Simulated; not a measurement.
Relaxed sheet of Te$_{2}$Mo (a trial structure of the 1T type):

```
Mo Te
1.0
     3.44488    0.00000    0.00000
    -1.72244    2.98335    0.00000
     0.00000    0.00000   32.00000
Mo Te
1 2
Direct
  0.00000 0.00000 0.50000
  0.33333 0.66667 0.55867
  0.66667 0.33333 0.44133
```

The calculation used an electronic-structure code, DFT PBE+D3(BJ), scalar-relativistic, plane waves, PAW. Settings: cutoff 420 eV, Γ-centred mesh 12×12×1 on the computed 3-atom cell, Gaussian smearing of 0.10 eV; no spin polarisation. The sheet is isolated along c (Coulomb cut-off).

Atoms relax at each strain; stress is positive in compression. Unstrained: gap none (metal or semimetal), thickness 3.755 Å.

Problem. How does it respond to strain along x (y held) of -2, +2, +5 %?

Solution.
```json
{"strain (%)": "-2", "ΔE (meV/cell)": "12.7", "σxx (N/m)": "2.11", "σyy (N/m)": "-0.04", "gap": "none (metal or semimetal)", "thickness (Å)": "3.786"}
{"strain (%)": "+2", "ΔE (meV/cell)": "12.0", "σxx (N/m)": "-1.76", "σyy (N/m)": "0.01", "gap": "none (metal or semimetal)", "thickness (Å)": "3.724"}
{"strain (%)": "+5", "ΔE (meV/cell)": "65.7", "σxx (N/m)": "-3.73", "σyy (N/m)": "0.06", "gap": "none (metal or semimetal)", "thickness (Å)": "3.675"}
```

Spin-orbit coupling is left out, which matters for the bands of heavy elements. An atom lies near a switch of its D3 coefficient C6 between reference coordination numbers, so the dispersion energy changes steeply there and can make or shift the minimum.

Wall-clock times with 3 atoms in the input, where recorded: PBE+D3(BJ) cell relaxation, 6.4 s on 2 threads of AMD EPYC 9R45 (Zen 5); PBE+D3(BJ) relaxation (3 runs), 1.7 to 2.4 min each on one thread of Intel Xeon at 2.7 GHz. Launch command of the longest: `dft run input.yaml --threads 1 --pin off --max-ram 2560MiB --backend cpu --events-out ev --progress --plain --runs-dir out`. This isn't a like-for-like benchmark. The hosts were shared, and the program was a development build.
